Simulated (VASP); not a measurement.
## A VASP 6.6.1 single-point calculation on LuN

INCAR

```
ISIF = 2
NSW = 0
ISMEAR = -1
NELM = 120
ISYM = 3
NBANDS = 14
IBRION = -1
LCHARG = .FALSE.
SIGMA = 0.02
GGA = PE
ENCUT = 520
PREC = Accurate
EDIFF = 1E-7
IVDW = 21
LASPH = .TRUE.
LWAVE = .FALSE.
LREAL = .FALSE.
```

KPOINTS

```
KPOINTS created by Atomic Simulation Environment
0
Gamma
10 10 10
0 0 0
```

POSCAR

```
Lu N
 1.0000000000000000
     0.0000000000000000    2.4383153532000001    2.4383153532000001
     2.4383153532000001    0.0000000000000000    2.4383153532000001
     2.4383153532000001    2.4383153532000001    0.0000000000000000
 Lu  N
   1   1
Cartesian
  0.0000000000000000  0.0000000000000000  0.0000000000000000
  2.4383153532000001  2.4383153532000001  2.4383153532000001
```

The recommended PBE PAW datasets give the neutral cell 14 valence electrons.

Command

```
mpirun -np 1 vasp_std
```

Standard output (part)

```
POSCAR found type information on POSCAR LuN
 POSCAR found :  2 types and       2 ions
|     EEEEEEE  RRRRRR   RRRRRR   OOOOOOO  RRRRRR      ###     ###     ###     |
|     E        R     R  R     R  O     O  R     R     ###     ###     ###     |
|     E        R     R  R     R  O     O  R     R     ###     ###     ###     |
|     EEEEE    RRRRRR   RRRRRR   O     O  RRRRRR       #       #       #      |
|     E        R    R   R    R   O     O  R    R      ###     ###     ###     |
|     EEEEEEE  R     R  R     R  OOOOOOO  R     R     ###     ###     ###     |
|     Error: missing parameters C6 for the following elements: Lu.            |
|     Use flag VDW_C6 or VDW_C6au to define C6 for each atomic type in        |
|     POSCAR!                                                                 |
|       ---->  I REFUSE TO CONTINUE WITH THIS SICK JOB ... BYE!!! <----       |
```

VASP stopped before the first electronic step.

The run took about 0.4 s on one core of a shared host (Intel Xeon 6975P-C).
